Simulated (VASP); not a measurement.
# HfSiO4 (Cmcm) in VASP: further runs

Runs on HfSiO4. Level: PBE. Tasks: relaxation of cell and atoms.

All numbers are computed with VASP 6.6.1; they aren't measurements. Logs are shortened: lines on timing, memory, paths and dates and some standing lists are left out, and cuts for length are marked.

## (1) Starting point

Symmetry: Cmcm, No. 63, orthorhombic system. The conventional cell has a = 5.500 Å, b = 8.100 Å, c = 6.800 Å, α = 90.00°, β = 90.00°, γ = 90.00°. Hf (site symmetry 2/m) has 6 O at 2.00 to 2.22 Å as nearest neighbours. Around Si (site symmetry m2m) lie 4 O at 1.62 to 1.63 Å. O (site symmetry m) has 1 Si at 1.62 Å as nearest neighbours. Around O (site symmetry m) lie 1 Si at 1.63 Å.

The cell was built by a generator and needn't be a form met in nature.

## (2) Relaxation of cell and atoms, PBE

INCAR reads:

```
PREC     = Normal         # precision mode
ENCUT    = 520            # plane-wave cutoff, eV
EDIFF    = 1E-4           # SCF threshold, eV
ISMEAR   = 0              # smearing method
SIGMA    = 0.15           # smearing width, eV
LREAL    = Auto         
LASPH    = True           # aspherical terms in the spheres
NELM     = 60             # most SCF steps
ALGO     = Fast           # electronic algorithm
ISIF     = 3              # what is computed and relaxed
LWAVE    = False          # write WAVECAR
LCHARG   = False          # write CHGCAR
GGA      = PE             # functional
IBRION   = 2              # ionic algorithm
NSW      = 24             # ionic steps
EDIFFG   = -0.08          # ionic threshold
KPAR     = 2
```

KPOINTS reads:

```
Automatic mesh
0
Gamma
  3 3 2
```

POSCAR reads:

```
HfSiO4
1.0
    2.7500000000     -4.0500000000      0.0000000000
    2.7500000000      4.0500000000      0.0000000000
    0.0000000000      0.0000000000      6.8000000000
Hf Si O
2 2 8
Direct
    0.0000000000      0.0000000000      0.5000000000
    0.0000000000      0.0000000000      0.0000000000
    0.6480000000      0.3520000000      0.7500000000
    0.3520000000      0.6480000000      0.2500000000
    0.2910000000      0.2190000000      0.7500000000
    0.7810000000      0.7090000000      0.7500000000
    0.7570000000      0.2430000000      0.9520000000
    0.7570000000      0.2430000000      0.5480000000
    0.2190000000      0.2910000000      0.2500000000
    0.7090000000      0.7810000000      0.2500000000
    0.2430000000      0.7570000000      0.0480000000
    0.2430000000      0.7570000000      0.4520000000
```

Potentials or basis: VASP PAW PBE potentials, release 64 (Hf_pv, Si, O).

Started as:

```bash
$ cat potpaw_PBE.64/Hf_pv/POTCAR potpaw_PBE.64/Si/POTCAR potpaw_PBE.64/O/POTCAR > POTCAR
$ mpirun -np 2 vasp_std > vasp.out
```

OUTCAR:

```text
PREC = Normal
   ENCUT = 520
   EDIFF = 1E-4
   ISMEAR = 0
   LREAL = Auto
   LASPH = True
   NELM = 60
   ISIF = 3
   GGA = PE
   IBRION = 2
   NSW = 24
   EDIFFG = -0.08

 ion  position               nearest neighbor table
   1  0.000  0.000  0.500-   8 2.00  12 2.00   5 2.22   9 2.22  10 2.22   6 2.22   3 3.32   4 3.32
                             2 3.40   2 3.40   3 3.45   4 3.45   3 3.45   4 3.45
   2  0.000  0.000  0.000-   7 2.00  11 2.00   5 2.22   9 2.22  10 2.22   6 2.22   3 3.32   4 3.32
                             1 3.40   1 3.40   3 3.45   4 3.45   3 3.45   4 3.45
   3  0.648  0.352  0.750-   5 1.62   6 1.62   7 1.63   8 1.63   1 3.32   2 3.32   1 3.45   2 3.45
                             1 3.45   2 3.45
   4  0.352  0.648  0.250-   9 1.62  10 1.62  11 1.63  12 1.63   1 3.32   2 3.32   1 3.45   2 3.45
                             1 3.45   2 3.45
   5  0.291  0.219  0.750-   3 1.62   2 2.22   1 2.22
   6  0.781  0.709  0.750-   3 1.62   2 2.22   1 2.22
   7  0.757  0.243  0.952-   3 1.63   2 2.00
   8  0.757  0.243  0.548-   3 1.63   1 2.00
   9  0.219  0.291  0.250-   4 1.62   2 2.22   1 2.22
  10  0.709  0.781  0.250-   4 1.62   2 2.22   1 2.22
  11  0.243  0.757  0.048-   4 1.63   2 2.00
  12  0.243  0.757  0.452-   4 1.63   1 2.00

  LATTYP: Found a base centered orthorhombic cell.
 ALAT       =     5.5000000000
 B/A-ratio  =     1.4727272727
 C/A-ratio  =     1.2363636364

  Lattice vectors:

 A1 = (   2.7500000000,  -4.0500000000,   0.0000000000)
 A2 = (   2.7500000000,   4.0500000000,   0.0000000000)
 A3 = (   0.0000000000,   0.0000000000,   6.8000000000)

Analysis of symmetry for initial positions (statically):
=====================================================================
 Subroutine PRICEL returns:
 Original cell was already a primitive cell.

 Routine SETGRP: Setting up the symmetry group for a
 base centered orthorhombic supercell.

 Subroutine GETGRP returns: Found  8 space group operations
 (whereof  4 operations were pure point group operations)
 out of a pool of  8 trial point group operations.

The static configuration has the point symmetry C_2h.
 The point group associated with its full space group is D_2h.

Analysis of symmetry for dynamics (positions and initial velocities):
=====================================================================
 Subroutine PRICEL returns:
 Original cell was already a primitive cell.

 Routine SETGRP: Setting up the symmetry group for a
 base centered orthorhombic supercell.

 Subroutine GETGRP returns: Found  8 space group operations
 (whereof  4 operations were pure point group operations)
 out of a pool of  8 trial point group operations.

The dynamic configuration has the point symmetry C_2h.
 The point group associated with its full space group is D_2h.

 Subroutine INISYM returns: Found  8 space group operations
[... 98 lines left out ...]
   ENCUT  =  520.0 eV  38.22 Ry    6.18 a.u.   9.10  9.10 12.64*2*pi/ulx,y,z
   NELM   =     60;   NELMIN=  2; NELMDL= -5     # of ELM steps
   EDIFF  = 0.1E-03   stopping-criterion for ELM
   LREAL  =      T    real-space projection
   EDIFFG = -.8E-01   stopping-criterion for IOM
   NSW    =     24    number of steps for IOM
   IBRION =      2    ionic relax: 0-MD 1-quasi-New 2-CG
   NFREE  =      1    steps in history (QN), initial steepest desc. (CG)
   ISIF   =      3    stress and relaxation
   ISYM   =      2    0-nonsym 1-usesym 2-fastsym
   POTIM  = 0.5000    time-step for ionic-motion
   TEBEG  =    0.0;   TEEND  =   0.0 temperature during run
   PSTRESS=    0.0 pullay stress
   NELECT =      76.0000    total number of electrons
   NUPDOWN=      -1.0000    fix difference up-down
   EMIN   =  10.00;   EMAX   =-10.00  energy-range for DOS
   EFERMI =   0.00;   METHOD = LEGACY
   ISMEAR =     0;   SIGMA  =   0.15  broadening in eV -4-tet -1-fermi 0-gaus
   EFERMI_NEDOS =   21; number of points for ismear=-14 and -15
   IALGO  =     68    algorithm
   IMIX   =      4    mixing-type and parameters
     AMIX     =   0.40;   BMIX     =  1.00
     AMIX_MAG =   1.60;   BMIX_MAG =  1.00
  volume/ion in A,a.u.               =      12.62        85.18
  Fermi-wavevector in a.u.,A,eV,Ry     =   1.300880  2.458306 23.024978  1.692288
  Thomas-Fermi vector in A             =   2.432050
   LORBIT       =      0    0 simple, 1 ext, 2 COOP (PROOUT), +10 PAW based schemes
   GGA     = PE    functional components
   LHFCALC =     F    Hartree Fock is set to
   AEXX    =    0.0000 exact exchange contribution
   IVDW    =     0    specifies the selected vdW correction
   LEPSILON=     F    determine dielectric tensor
   LRPA    =     F    only Hartree local field effects (RPA)
 conjugate gradient relaxation of ions
 non-spin polarized calculation
 RMM-DIIS sequential band-by-band and
 Gauss-broadening in eV      SIGMA  =   0.15
  energy-cutoff  :      520.00
  volume of cell :      151.47
 maximum number of plane-waves:      4098
   NGX = 19   NGY = 19   NGZ = 25

--------------------------------------- Ionic step        1  -------------------------------------------

 number of electron      76.0000047 magnetization

 Free energy of the ion-electron system (eV)
  ---------------------------------------------------
  ext. energy  EPLUGINS =         0.00000000
  ---------------------------------------------------
  free energy    TOTEN  =      -106.74792712 eV

  energy without entropy =     -106.74792712  energy(sigma->0) =     -106.74792712

------------------------ aborting loop because EDIFF is reached ----------------------------------------

  FORCE on cell =-STRESS in cart. coord.  units (eV):
  Direction    XX          YY          ZZ          XY          YZ          ZX
  --------------------------------------------------------------------------------------
  -------------------------------------------------------------------------------------
  Total        2.0898423      2.9051282     -6.7692028      0.0000000      0.0000000      0.0000000
  in kB       22.1053542     30.7290593    -71.6013947      0.0000000      0.0000000      0.0000000
  external PRESSURE =      -6.2556604 kB  Pullay stress =       0.0000000 kB
[... 355 lines left out ...]
--------------------------------------- Ionic step        9  -------------------------------------------

 number of electron      75.9999975 magnetization

 Free energy of the ion-electron system (eV)
  ---------------------------------------------------
  ext. energy  EPLUGINS =         0.00000000
  ---------------------------------------------------
  free energy    TOTEN  =      -107.08239795 eV

  energy without entropy =     -107.08239795  energy(sigma->0) =     -107.08239795

 E-fermi :   2.9546     XC(G=0): -10.1536

 val. band max:        2.2554053719   @ k =   0.0000   0.0000   0.0000
 cond. band min:       5.5606381731   @ k =  -0.3333   0.3333   0.0000
 fundamental gap:      3.3052328012
 Fermi energy:         2.9545647552

 k-point     1 :       0.0000    0.0000    0.0000
  band No.  band energies     occupation
      1     -27.9223      2.00000
      2     -27.7451      2.00000
      3     -27.6520      2.00000
      4     -27.5868      2.00000
      5     -27.5571      2.00000
      6     -27.5277      2.00000
[... 412 lines left out ...]
  FREE ENERGIE OF THE ION-ELECTRON SYSTEM (eV)
  ---------------------------------------------------
  free  energy   TOTEN  =      -107.0823979543 eV

  energy  without entropy=     -107.0823979543  energy(sigma->0) =     -107.08239795

 reached required accuracy - stopping structural energy minimisation
```

Run time: 74 s. Hardware: 2 MPI ranks of Intel Xeon Platinum 8488C (Sapphire Rapids), shared host; peak memory 0.19 GiB.

What came out:

* Free energy: -107.0824 eV
* Relaxed volume: 12.50 Å³/atom
* Relaxed cell: a = 4.925 Å, b = 4.925 Å, c = 6.694 Å, α = 90.00°, β = 90.00°, γ = 112.53°
* Space group after relaxing (to 0.05 Å): Cmcm (No. 63)
* Energy gained by relaxing: 27.9 meV/atom
* Ionic steps: 9
* Pressure after relaxing: 0.0 GPa
* Largest force after relaxing: 0.066 eV/Å
* Band gap on the k mesh: 3.31 eV, indirect (least direct gap 3.52 eV)

Forces on the atoms (eV/Å):
```
Hf   0.000  0.000  0.000
Hf   0.000  0.000  0.000
Si   0.000 -0.052  0.000
Si   0.000  0.052  0.000
O    0.013  0.065  0.000
O   -0.013  0.065  0.000
O    0.000 -0.040 -0.026
O    0.000 -0.040  0.026
O    0.013 -0.065  0.000
O   -0.013 -0.065  0.000
O    0.000  0.040  0.026
O    0.000  0.040 -0.026
```

Step by step:
```tsv
step	energy change (eV)	largest force (eV/Å)	pressure (GPa)	volume (Å³)
1	0.0000	2.2646	-0.63	151.47
2	0.3770	4.2142	3.31	150.32
3	-0.2791	0.9455	-0.69	151.05
4	-0.3049	0.5466	-0.53	149.88
5	-0.3266	0.2210	-0.63	150.35
6	-0.3298	0.1948	0.82	149.36
7	-0.3324	0.1162	0.21	149.76
8	-0.3323	0.1172	0.25	149.78
9	-0.3345	0.0659	-0.05	149.96
```

Final structure:
```yaml
crystal:
  lattice:
    - [2.73503, -4.09527, 0.00000]
    - [2.73503, 4.09527, 0.00000]
    - [0.00000, 0.00000, 6.69405]
  atoms:
    - { symbol: Hf, position: [0.00000, 0.00000, 0.50000] }
    - { symbol: Hf, position: [0.00000, 0.00000, 0.00000] }
    - { symbol: Si, position: [0.64879, 0.35121, 0.75000] }
    - { symbol: Si, position: [0.35121, 0.64879, 0.25000] }
    - { symbol: O, position: [0.27911, 0.21490, 0.75000] }
    - { symbol: O, position: [0.78510, 0.72089, 0.75000] }
    - { symbol: O, position: [0.75834, 0.24166, 0.95014] }
    - { symbol: O, position: [0.75834, 0.24166, 0.54986] }
    - { symbol: O, position: [0.21490, 0.27911, 0.25000] }
    - { symbol: O, position: [0.72089, 0.78510, 0.25000] }
    - { symbol: O, position: [0.24166, 0.75834, 0.04986] }
    - { symbol: O, position: [0.24166, 0.75834, 0.45014] }
```

Caveat: the k mesh is coarse (spacing up to 0.46 Å⁻¹), so the values aren't converged; spin-orbit coupling is left out, which moves the levels of the heavy elements; an odd mesh through Γ misses points on the zone boundary, where band edges often lie; the relaxation stopped at a loose force limit of 0.08 eV/Å, so its end isn't a converged minimum.

## (3) Relaxation of cell and atoms, PBE

This run uses another cell than the first one, of 10.72 Å³/atom, 0.849 times its volume.

INCAR is that of step 2.

KPOINTS reads:

```
Automatic mesh
0
Gamma
  3 3 3
```

POSCAR reads:

```
HfSiO4
1.0
   -3.2800000000      3.2800000000      2.9900000000
    3.2800000000     -3.2800000000      2.9900000000
    3.2800000000      3.2800000000     -2.9900000000
Hf Si O
2 2 8
Direct
    0.0000000000      0.0000000000      0.0000000000
    0.7500000000      0.2500000000      0.5000000000
    0.2500000000      0.7500000000      0.5000000000
    0.5000000000      0.5000000000      0.0000000000
    0.0300000000      0.7540000000      0.6440000000
    0.2460000000      0.8900000000      0.2760000000
    0.1100000000      0.3860000000      0.3560000000
    0.6140000000      0.9700000000      0.7240000000
    0.5040000000      0.2800000000      0.1440000000
    0.1360000000      0.3600000000      0.8560000000
    0.7200000000      0.8640000000      0.2240000000
    0.6400000000      0.4960000000      0.7760000000
```

Potentials or basis: VASP PAW PBE potentials, release 64 (Hf_pv, Si, O).

Started as:

```bash
$ cat potpaw_PBE.64/Hf_pv/POTCAR potpaw_PBE.64/Si/POTCAR potpaw_PBE.64/O/POTCAR > POTCAR
$ mpirun -np 2 vasp_std > vasp.out
```

It took 1.8 min on 2 MPI ranks of Intel Xeon Platinum 8488C (Sapphire Rapids), shared host; peak memory 0.19 GiB.

The run converged. Its results:

```yaml
Free_energy: -108.6638 eV
Relaxed_volume: 10.98 Å³/atom
Relaxed_cell: a = 5.564 Å, b = 5.564 Å, c = 5.564 Å, α = 106.88°, β = 106.88°, γ = 114.78°
Space_group_after_relaxing_to_0.05_Å: I4_1/amd (No. 141)
Energy_gained_by_relaxing: 36.7 meV/atom
Ionic_steps: 16
Pressure_after_relaxing: 0.1 GPa
Largest_force_after_relaxing: 0.028 eV/Å
Band_gap_on_the_k_mesh: 5.42 eV, indirect (least direct gap 5.68 eV)
```

Forces on the atoms (eV/Å):
```
Hf   0.000  0.000  0.000
Hf   0.000  0.000  0.000
Si   0.000  0.000  0.000
Si   0.000  0.000  0.000
O   -0.016 -0.002  0.023
O   -0.002  0.016 -0.023
O    0.016  0.002  0.023
O    0.002 -0.016 -0.023
O   -0.002 -0.016  0.023
O    0.002  0.016  0.023
O   -0.016  0.002 -0.023
O    0.016 -0.002 -0.023
```

Stress tensor (GPa, compression positive):
```
-0.19  0.00  0.00
 0.00 -0.19  0.00
 0.00  0.00  0.59
```

The path:
| step | energy change (eV) | largest force (eV/Å) | pressure (GPa) | volume (Å³) |
| --- | --- | --- | --- | --- |
| 1 | 0.0000 | 0.5170 | 0.82 | 128.67 |
| 2 | -0.0927 | 0.4452 | -0.67 | 129.70 |
| 3 | -0.1736 | 0.5632 | -2.59 | 131.24 |
| 4 | -0.1327 | 1.1242 | -6.52 | 134.37 |
| 5 | -0.1902 | 0.7312 | -3.77 | 132.29 |
| 6 | -0.2263 | 0.6216 | -2.97 | 132.10 |
| 7 | -0.2996 | 0.3669 | -0.74 | 131.52 |
| 8 | -0.2983 | 0.7936 | 3.79 | 130.37 |
| 9 | -0.3220 | 0.4762 | 1.52 | 130.94 |
| 10 | -0.3476 | 0.4132 | 1.15 | 131.23 |
| 11 | -0.4006 | 0.2354 | -0.36 | 132.11 |
| 12 | -0.3843 | 0.3559 | -3.38 | 133.87 |
| 13 | -0.4155 | 0.1796 | -1.31 | 132.76 |
| 14 | -0.4298 | 0.0971 | -0.30 | 132.12 |
| 15 | -0.4335 | 0.1475 | 0.63 | 131.63 |
| 16 | -0.4405 | 0.0280 | 0.07 | 131.71 |

Final structure:
```yaml
crystal:
  lattice:
    - [-3.31385, 3.31385, 2.99840]
    - [3.31385, -3.31385, 2.99840]
    - [3.31385, 3.31385, -2.99840]
  atoms:
    - { symbol: Hf, position: [0.00000, 0.00000, 0.00000] }
    - { symbol: Hf, position: [0.75000, 0.25000, 0.50000] }
    - { symbol: Si, position: [0.25000, 0.75000, 0.50000] }
    - { symbol: Si, position: [0.50000, 0.50000, 0.00000] }
    - { symbol: O, position: [0.06768, 0.75272, 0.68418] }
    - { symbol: O, position: [0.24728, 0.93147, 0.31496] }
    - { symbol: O, position: [0.06853, 0.38349, 0.31582] }
    - { symbol: O, position: [0.61650, 0.93232, 0.68504] }
    - { symbol: O, position: [0.50272, 0.31768, 0.18418] }
    - { symbol: O, position: [0.13349, 0.31853, 0.81582] }
    - { symbol: O, position: [0.68232, 0.86651, 0.18504] }
    - { symbol: O, position: [0.68147, 0.49728, 0.81496] }
```

Levels at points of the mesh, in eV from the valence-band top:
```csv
k point,band 34,band 35,band 36,band 37,band 38,band 39,band 40,band 41,band 42,band 43
"(0.00, 0.00, 0.00)",-0.67,-0.59,-0.59,-0.53,0.00,5.68,6.00,6.01,6.12,6.12
```

Caveat: the k mesh is coarse (spacing up to 0.47 Å⁻¹), so the values aren't converged; spin-orbit coupling is left out, which moves the levels of the heavy elements; an odd mesh through Γ misses points on the zone boundary, where band edges often lie; the relaxation stopped at a loose force limit of 0.08 eV/Å, so its end isn't a converged minimum.
